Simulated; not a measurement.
A relaxed cell of Zn2Cd3O5 is given with its symmetry left out. The cell was found from a structure generator's guess, not taken from experiment.

All numbers below come from DFT PBE, scalar-relativistic, plane waves, PAW. Cutoff 420 eV, Γ-centred mesh, Gaussian smearing, no spin polarisation.

```cif
data_structure
_symmetry_space_group_name_H-M 'P 1'
_symmetry_Int_Tables_number 1
_cell_length_a 12.7233
_cell_length_b 12.7233
_cell_length_c 12.7233
_cell_angle_alpha 164.399
_cell_angle_beta 164.399
_cell_angle_gamma 22.132
_cell_volume 148.94
loop_
_atom_site_label
_atom_site_type_symbol
_atom_site_fract_x
_atom_site_fract_y
_atom_site_fract_z
_atom_site_occupancy
Zn1 Zn 0.59738 0.59738 0.00000 1
Zn2 Zn 0.40262 0.40262 0.00000 1
Cd1 Cd 0.00000 0.00000 0.00000 1
Cd2 Cd 0.19472 0.19472 0.00000 1
Cd3 Cd 0.80528 0.80528 0.00000 1
O1 O 0.63923 0.13923 0.50000 1
O2 O 0.25000 0.75000 0.50000 1
O3 O 0.86077 0.36077 0.50000 1
O4 O 0.44452 0.94452 0.50000 1
O5 O 0.05548 0.55548 0.50000 1
```

Energies over the elements count from the elements' standard structures at the same level (O₂ as a molecule), with no fitted energy shifts.

Q: Find its symmetry and describe it.

A: I-4m2 (No. 119), with Zn and Cd ordered on zinc blende sites. Conventional cell: a = 3.454 Å, c = 24.974 Å. Zn has 4 O at 2.02 Å; around Cd on a site of symmetry -4m2 lie 4 O at 2.21 Å; around Cd on a site of symmetry 2mm lie 4 O at 2.21 Å; O on a site of symmetry 2mm is surrounded by 2 Zn at 2.02 Å and 2 Cd at 2.21 Å; 2 more sites not described.

Q: How far does it lie from the elements in energy?

A: −1.14 eV/atom. A negative formation energy is needed for stability but isn't enough: competing phases decide.

Q: Is it a metal?

A: There is no gap on the 16×16×16 mesh, but valence and conduction bands meet within 0.015 eV, so at this level it has a zero gap rather than a metal's Fermi surface.

The last run used a 16×16×16 mesh for its 10-atom cell and Gaussian smearing of 0.10 eV. The zero gap may come from the functional, which often closes small gaps. A later test with randomly moved atoms came back to the same energy, though modes that don't fit the test's cell weren't probed.

Wall times with 10 atoms in the input, where recorded: PBE single point (3 runs), 6.4 to 30 s each; PBE cell relaxation (2 runs), 38 s to 3.4 min each. They ran on 4 threads of Intel Xeon 6975P-C (Granite Rapids). Launch command: `dft run input.yaml --threads 4 --pin off --max-ram 8192MiB --backend cpu --events-out ev --progress --plain --runs-dir out`. This isn't a like-for-like benchmark. The hosts were shared, so the times are rough. The program was a development build.
